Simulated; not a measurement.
GeRh single point

The input, for the program (plane waves, PAW):

```yaml
crystal:
  lattice:
    - [1.809186, 3.133601, 0.0]
    - [-1.809186, 3.133601, 0.0]
    - [0.0, 0.0, 5.051174]
  atoms:
    - { symbol: Ge, position: [0.3333, 0.3334, 0.25] }
    - { symbol: Ge, position: [0.6666, 0.6667, 0.75] }
    - { symbol: Rh, position: [0.0, 0.0, 0.0] }
    - { symbol: Rh, position: [0.0, 0.0, 0.5] }
  symmetry: { tolerance: 0.0003 }
kpoints:
  mp_grid: { grid: [11, 11, 7], shift: [0, 0, 0] }
  band_path:
    path:
      - [0.0, 0.0, 0.0]
      - [0.49999998, -9.0e-08, 0.0]
      - [0.66666658, 0.33333321, 0.0]
      - [0.0, 0.0, 0.0]
      - [0.0, 0.0, 0.5]
      - [0.49999998, -9.0e-08, 0.5]
      - [0.66666658, 0.33333321, 0.5]
      - [0.0, 0.0, 0.5]
      - [0.49999998, -9.0e-08, 0.5]
      - [0.49999998, -9.0e-08, 0.0]
      - [0.66666658, 0.33333321, 0.5]
    npoints: 6
magnetization:
  spin_polarized: false
scf:
  occupations: { method: fermi_dirac, width: 0.0112 }
  lower_state_search: "off"
  max_iter: 200
hamiltonian:
  pseudopotentials: { kind: paw }
  xc: pbe
basis:
  ecutwfc: 420
  fft_grid_basis: typed
output:
  forces: true
  stress: true
  eigenvalues: true
  bader: true
  populations: true
  elf: true
  write_potential: true
  volumetric_format: npy
  dos:
    e_range: [-12, 8]
    de: 0.05
    projected: { site_lists: { Ge: [Ge], Rh: [Rh] } }
checkpoint:
  read: saved_state
```

The run starts from an earlier solution of this cell. 

Parts of the output:

```
SCF iter   1: F=—  Δρ=2.01e-3  dr2=3.23e-3
SCF iter   2: F=—  Δρ=9.48e-4  dr2=7.29e-4
SCF iter   3: F=—  Δρ=1.94e-4  dr2=2.77e-5
SCF iter   4: F=—  Δρ=4.99e-5  dr2=8.76e-7
SCF iter   5: F=-21396.7099 eV  Δρ=1.70e-5  dr2=7.86e-8
SCF iter   6: F=-21396.7099 eV  Δρ=2.29e-6  dr2=1.96e-9
Free energy (F): -21396.7099 eV
Harris-Foulkes:  -21396.7099 eV  (|F-HF|=5.49e-10)
Internal energy: -21396.7097 eV  (E = F + TS)
E sigma→0 (E₀):  -21396.7098 eV
Entropy (-TS):   -0.0002 eV (-0.041 meV/atom)
Fermi energy:    18.2122 eV
--- Per-component energies (eV) ---
  E_band       = -341.9148
  E_kinetic    = 1389.0666
  E_local      = -7562.8959  (includes V_loc(G=0)·N_el)
  E_nonlocal   = 1551.7135
  E_hartree    = 3074.7193
  E_xc         = -601.9640
  E_vxc        = -695.9948  (∫ρ·V_xc dr)
  E_paw        = -11217.2038  (= ΣΔE_a)
  E_vpaw       = -1173.2445  (= ΣTr[D̂ρ^β])
  E_aug_tail   = 0.0025  (compensation charges beyond the density's cutoff)
  E_ewald      = -8030.1480
  E_smearing   = -0.0002  (= −TS)
--- Stress (GPa, compression-positive) ---
       21.4499       0.0000       0.0000
        0.0000      21.4499       0.0000
        0.0000       0.0000      50.0168
  P = ⅓ Tr σ = 30.9722 GPa (309.722 kbar)
--- Bader charges: 4 sites ---
  site symbol  charge [e]  shift [e]
     0     Ge      0.5204     0.0012
     1     Ge      0.5204     0.0012
     2     Rh     -0.5204     0.0012
     3     Rh     -0.5204     0.0012
```

Total energies depend on the potentials used, so only differences within one code and one set of settings carry meaning.

Origin: a known structure type with other elements, at an estimated volume, so it need not be a known compound. Caveats: atoms or cell far from equilibrium.

The run behind this (4 atoms in its input) needed 30 s of wall time on one thread (processor not recorded). The program was a development build.
